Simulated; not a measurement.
A crystal relaxed with r2SCAN+rVV10 has space group Pmm2 (No. 25) and a = 3.856 Å, b = 7.218 Å, c = 4.689 Å.

```csv
atom,site,x,y,z
Sn,1c,0.5000,0.0000,0.7518
Sn,2g,0.0000,0.2560,0.2444
Xx,2h,0.5000,0.2624,0.0061
Xx,1a,0.0000,0.0000,0.9916
Ge,1d,0.5000,0.5000,0.7835
Xx,1b,0.0000,0.5000,0.9720
```

The r2SCAN gap is indirect, 0.29 eV (Y–Γ (0.50 of the way from Y) to X), below the direct gap of 2.16 eV at X. The HSE06 gap is indirect, 0.56 eV (Y–Γ (0.39 of the way from Y) to X), below the direct gap of 2.53 eV at X. With PBE the valence top lies at Y–Γ (0.40 of the way from Y) and the conduction bottom at X, 0.12 eV higher; the smallest vertical gap, at X, is 1.84 eV. Meshes: r2SCAN 6×4×6, HSE06 4×2×4, PBE 6×4×6.

**Question.** Which element is Xx?
A. Te
B. O
C. Se
D. S

**Answer.** B. Xx is O: Sn3GeO4 on the sites of the litharge structure (relaxed group Pmm2). Around Sn lie 4 O at 2.23–2.24 Å; around Sn lie 4 O at 2.18–2.23 Å; around O lie 1 Ge at 2.01 Å and 3 Sn at 2.23–2.24 Å; around O lie 4 Sn at 2.20–2.23 Å; around Ge lie 4 O at 2.01–2.12 Å; around O lie 2 Ge at 2.12 Å and 2 Sn at 2.18 Å.

These are computed values for a spin-unpolarised cell that may be hypothetical; none is a measurement.

Spin-orbit coupling is left out, which matters wherever the heavy atoms make up the band edges.

Where an edge lies off the special points, it is a point of the mesh or the k point where a search put PBE's edge or least direct gap, reused for the other functionals, whose own edges may lie a little apart; PBE's own value is read along its path and can be a few hundredths of an eV high.

The meshes of the hybrids are coarse, so their gaps aren't converged to the digits shown.

Time and hardware: 5 timed runs behind this (inputs of 8 atoms) took 26 s to 5 min of wall time each (median 1.8 min), on 2 threads of AMD EPYC 7R13 (Zen 3), plus one NVIDIA H100 GPU for one of the runs. Of these: PBE band structure, 26 s on 2 threads; r2SCAN single point, 34 s on 2 threads; HSE06 single point, 1.8 min on one NVIDIA H100 GPU, with 2 threads; r2SCAN+rVV10 relaxation, 5 min on 2 threads. This isn't a like-for-like benchmark. The hosts were shared with other jobs. The program was a development build.
